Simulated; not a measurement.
**Calculated ¹⁷O NMR of the central transition for BeH2O2**

Cell: a structure deposited in the COD, ions relaxed with PBE at fixed cell.

Space group P2_12_12_1 (No. 19); a = 4.5336, b = 4.6255, c = 7.0384 Å.

```csv
site,Wyckoff,site symmetry,x,y,z
Be,4a,1,0.0426,0.6927,0.6260
H5,4a,1,0.2764,0.0904,0.5790
H9,4a,1,0.3532,0.4114,0.7852
O13,4a,1,0.1715,0.1139,0.0563
O17,4a,1,0.1562,0.3945,0.7260
```

One atom of each set is listed.

Computed with an electronic-structure code: DFT, r2SCAN, plane waves and PAW, scalar-relativistic, 500 eV cutoff, Γ-centred 5×5×3 k-points, Fermi–Dirac smearing 0.02 eV.

¹⁷O has I = 5/2 and Q = -25.58 mb (Pyykkö 2018); at 23.5 T its Larmor frequency is ν₀ = 135.7 MHz. Only the quadrupole interaction is simulated: positions count from each site's isotropic chemical shift, and J coupling is left out, as are shift anisotropy and dipolar coupling, which fast spinning averages.

**Question.** Simulate the second-order pattern (fast magic-angle spinning, Gaussian broadening 0.1 kHz) of site O13 (1 H at 0.99 Å, 2 Be at 1.65 Å; also 1 H at 1.83 Å).

**Answer.** The calculation gives C_Q = -6.44 MHz and η = 0.49, so ν_Q = 0.966 MHz and the centre of gravity lies at -14.6 ppm (-1.98 kHz).

| offset (kHz) | height |
| --- | --- |
| -4.978 | 0 |
| -4.758 | 4 |
| -4.538 | 8 |
| -4.318 | 9 |
| -4.098 | 9 |
| -3.878 | 10 |
| -3.658 | 26 |
| -3.438 | 31 |
| -3.218 | 34 |
| -2.998 | 40 |
| -2.778 | 55 |
| -2.558 | 100 |
| -2.338 | 72 |
| -2.118 | 66 |
| -1.898 | 66 |
| -1.678 | 73 |
| -1.458 | 94 |
| -1.238 | 70 |
| -1.018 | 57 |
| -0.798 | 50 |
| -0.578 | 45 |
| -0.358 | 42 |
| -0.138 | 14 |
| 0.082 | 0 |

At O13 V_zz points along its shortest bond, to H (within 2°).

The largest force is 0.4 eV/Å, so the atoms aren't at the calculated equilibrium and relaxing them would move these values.

Cost: a run of the calculation behind this (20 atoms in its input) took 40 s on one thread of Arm Neoverse V1. Launch command: `dft run input.yaml --threads 1 --pin off --max-ram 2560MiB --backend cpu --events-out ev --progress --plain --runs-dir out`. The host was shared with other jobs. The program was a development build.
